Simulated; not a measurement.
**Ionic part of the dielectric constant of TlCl, mode by mode**

All numbers below come from an electronic-structure code, DFT PBE+D3(BJ), scalar-relativistic, plane waves, PAW. Settings: 420 eV plane-wave cutoff, Γ-centred 8×8×8 mesh, fixed occupations. No spin polarisation. Phonons by linear response, acoustic sum rule imposed.

Space group Fm-3m (No. 225), cubic, a = 6.727 Å. Tl is surrounded by 6 Cl at 3.36 Å; Cl is surrounded by 6 Tl at 3.36 Å.

It was reached by relaxing an invented guess, and it needn't be the stable form of this composition. Spin–orbit coupling is left out, which matters for heavy elements. Modes under 40 cm⁻¹ are poorly fixed, and the static dielectric constant leans on them.

The primitive cell has V = 76.10 Å³ and ε∞,xx = 3.735. Each polar mode adds Δε = (4.92064×10⁷/V)·S/ν² along x, with S its oscillator strength in e²/amu, ν in cm⁻¹ and V in Å³.

Question: From these modes, find each Δε and ε0,xx.
```json
{"ν (cm⁻¹)": "26.33", "S_xx (e²/amu)": "0.09939"}
```

Answer:
```
ν (cm⁻¹)     Δε
   26.33  92.70
```

The sum is 92.70, so ε0,xx = 96.44; the run's tensor has 96.45.

Question: Where do the longitudinal modes lie for a wave vector along x?

Answer: At 133.79 cm⁻¹. The Lyddane–Sachs–Teller product Π(ν_LO/ν_TO)² = 25.82 agrees with ε0/ε∞ = 25.82.

The PBE+D3(BJ) phonon run behind this took 2.8 min of wall time on one thread of Arm Neoverse V1, with a peak memory of 0.87 GiB. Launch command: `dft run input.yaml --threads 1 --pin off --max-ram 2048MiB --backend cpu --events-out ev --progress --plain --runs-dir out`. The host was shared with other jobs. The program was a development build.
